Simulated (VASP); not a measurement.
Here is a VASP 6.6.1 calculation.

Contents of INCAR:

```
ALGO = Normal
EDIFF = 1E-7
ENCUT = 520
ISIF = 2
ISMEAR = 0
ISPIN = 2
LASPH = True
LCHARG = False
LMAXMIX = 4
LMIXTAU = True
LORBIT = 11
LREAL = False
LWAVE = False
MAGMOM = 1 0
METAGGA = R2SCAN
NELM = 100
PREC = Accurate
SIGMA = 0.05
```

File KPOINTS:

```
k-points
0
Gamma
  6 6 5
```

Contents of POSCAR:

```
TiS
1.0
    3.6086577700      0.0000000000      0.0000000000
   -1.8043288800      3.1251893000      0.0000000000
    0.0000000000      0.0000000000      3.5218711900
Ti S
1 1
Direct
    0.0000000000      0.0000000000      0.0000000000
    0.6666666667      0.3333333333      0.5000000000
```

Potentials or basis: VASP PAW PBE potentials, release 64 (Ti_sv, S).

The run is started by

```bash
$ cat potpaw_PBE.64/Ti_sv/POTCAR potpaw_PBE.64/S/POTCAR > POTCAR
$ mpirun -np 1 vasp_std > vasp.out
```

(1) Estimate the band gap on the k mesh.

(2) Predict the pressure.

## Answers

(1) none (metal or under the smearing width).

(2) -22.8 GPa.

Caveat: so large a pressure means that the cell lies far from this level's equilibrium, or that cutoff or potentials fall short; the potentials were made for another functional, which shifts forces and pressure.

Time and hardware: the r2SCAN single point behind this (2 atoms in its input) needed 49 s (wall time) on one MPI rank of Intel Xeon 6975P-C (Granite Rapids). The host was shared with other jobs, which can slow a run.
